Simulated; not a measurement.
Method: DFT PBE, scalar-relativistic, plane waves, PAW. All cells share a 420 eV cutoff and Γ-centred k meshes spaced at most about 0.3 Å⁻¹ (about 0.25 or finer for metals, 2π included). No spin polarisation.

All energies are static (0 K, no zero-point motion).

Two forms of Si5P were relaxed alike.

A.

```xyz
6
Lattice="3.4094 0.0000 0.0000 -1.7047 2.9526 0.0000 0.0000 0.0000 9.5280" Properties=species:S:1:pos:R:3 pbc="T T T"
Si    1.7047    0.9842    8.0024
Si    0.0000    0.0000    0.0000
Si    1.7047    0.9842    1.5256
Si    0.0000    0.0000    3.1962
Si    0.0000    0.0000    6.3318
P     1.7047    0.9842    4.7640
```

B.

```xyz
6
Lattice="4.5706 0.0000 0.0000 -2.2853 3.9583 0.0000 0.0000 0.0000 4.9400" Properties=species:S:1:pos:R:3 pbc="T T T"
Si    0.0000    2.6388    2.4700
Si    2.2853    1.3194    2.4700
Si    0.0000    2.6388    0.0000
Si    2.2853    1.3194    0.0000
Si    0.0000    0.0000    2.4700
P     0.0000    0.0000    0.0000
```

**Question.** Which form is favoured at zero pressure, and by what margin per atom?

**Answer.** B is lower, by 73 meV/atom. A has space group P-6m2 (No. 187), 16.0 Å³/atom and no gap on its mesh; B has space group P6/mmm (No. 191), 14.9 Å³/atom and no gap. Counting Si atoms around P (those within 1.25 times the shortest such distance or 1.15 times the sum of covalent radii, 1.27 where that leaves under three), A has P 6 and B has P 8. A holds Si–Si nets (shortest 2.49 Å); B holds Si–Si chains (shortest 2.47 Å). The denser one is the lower, and pressure would at first widen the difference. Even the lower one lies +0.28 eV/atom against the reference forms of the elements (uncorrected), so neither is stable at this level. In A, Si on a site of symmetry 3m is surrounded by 6 Si at 2.49–2.58 Å; around Si on a site of symmetry -6m2 lie 6 Si at 2.49 Å; P is surrounded by 6 Si at 2.52 Å; 1 more site not described. In B, around Si on a site of symmetry -6m2 lie 2 Si at 2.47 Å and 6 Si at 2.64 Å; Si on a second site of symmetry -6m2 has 2 Si at 2.47 Å, 3 P at 2.64 Å and 3 Si at 2.64 Å; P has 2 Si at 2.47 Å and 6 Si at 2.64 Å; 1 more site not described. Both come from invented guesses. The lowest form computed isn't among them: it has space group Amm2 (No. 38), 21.2 Å³/atom and lies 146 meV/atom below the best shown.

Cells relaxed within their symmetry can be saddle points. Some structure types and database cells were kept out of the candidates from the start, so a known form may be missing.
